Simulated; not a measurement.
# SrPb₃ (AuCu3-type structure)

The computed numbers are results of PBEsol, scalar-relativistic (no spin polarisation) in a plane-wave PAW code at 420 eV, Γ-centred 6×6×6 mesh, 0.05 eV Gaussian smearing. The datasets are the program's generated set soft_2.

```cif
data_structure
_symmetry_space_group_name_H-M 'P 1'
_symmetry_Int_Tables_number 1
_cell_length_a 4.9393
_cell_length_b 4.9393
_cell_length_c 4.9393
_cell_angle_alpha 90.000
_cell_angle_beta 90.000
_cell_angle_gamma 90.000
_cell_volume 120.51
loop_
_atom_site_label
_atom_site_type_symbol
_atom_site_fract_x
_atom_site_fract_y
_atom_site_fract_z
_atom_site_occupancy
Sr1 Sr 0.00000 0.00000 0.00000 1
Pb1 Pb 0.00000 0.50000 0.50000 1
Pb2 Pb 0.50000 0.50000 0.00000 1
Pb3 Pb 0.50000 0.00000 0.50000 1
```

This is a trial structure; measured cells of the compound in the Crystallography Open Database are in space group P4/mmm.

The cell above was scaled in volume, its shape and atoms being fixed by the lattice's symmetry. Energies are counted from the cell above.

Cell and atoms are those of this level's equilibrium.

```tsv
V (Å³/atom)	ΔE (meV/atom)	P from the stress (GPa)
28.921	7.01	1.93
29.524	1.69	0.91
30.126	0.00	0.00
30.729	1.55	-0.81
31.331	6.00	-1.54
```

Task: Do the energies and the pressures agree? Compare −ΔE/ΔV between neighbouring points (1 meV/Å³ = 0.1602 GPa) with the mean of their pressures.

Result: 
| interval (Å³/atom) | −ΔE/ΔV (GPa) | mean P (GPa) |
| --- | --- | --- |
| 28.92 to 29.52 | 1.4 | 1.4 |
| 29.52 to 30.13 | 0.5 | 0.5 |
| 30.13 to 30.73 | -0.4 | -0.4 |
| 30.73 to 31.33 | -1.2 | -1.2 |
They differ by 0.01 GPa at most.

Task: What do the two routes give for V0, B0 and B0′?

Result: A third-order Birch–Murnaghan fit of the energies: V0 = 30.13 Å³/atom, B0 = 43 GPa, B0′ = 4.5. A polynomial of P in ln V, with B = −dP/d ln V at P = 0: V0 = 30.13 Å³/atom, B0 = 43 GPa, B0′ = 4.6.

B0·V0 = 43.0 GPa × 30.13 Å³ = 8.09 eV/atom sets the scale: near the minimum ΔE ≈ ½ B0 V0 x², with x = V/V0 − 1, and a pressure of 0.4 GPa squeezes the volume by about 1 %. At the ends of the curve: x = −4.0 % predicts 6.5 meV/atom and the run gives 7.0; x = +4.0 % predicts 6.4 meV/atom and the run gives 6.0. Compression costs more and expansion less than the parabola says, since the crystal stiffens as it shrinks; B0′ measures that.

These numbers lack spin–orbit coupling. The run is a metal.

Run times: 5 of the runs behind this (PBEsol single point; inputs of 4 atoms) took 2.7 to 14 s of wall time each (median 2.8 s), on 4 threads (processor not recorded). Launch command: `dft run input.yaml --threads 4 --pin off --max-ram 4096MiB --backend cpu --events-out ev --progress --plain --runs-dir out`. The program was a development build.
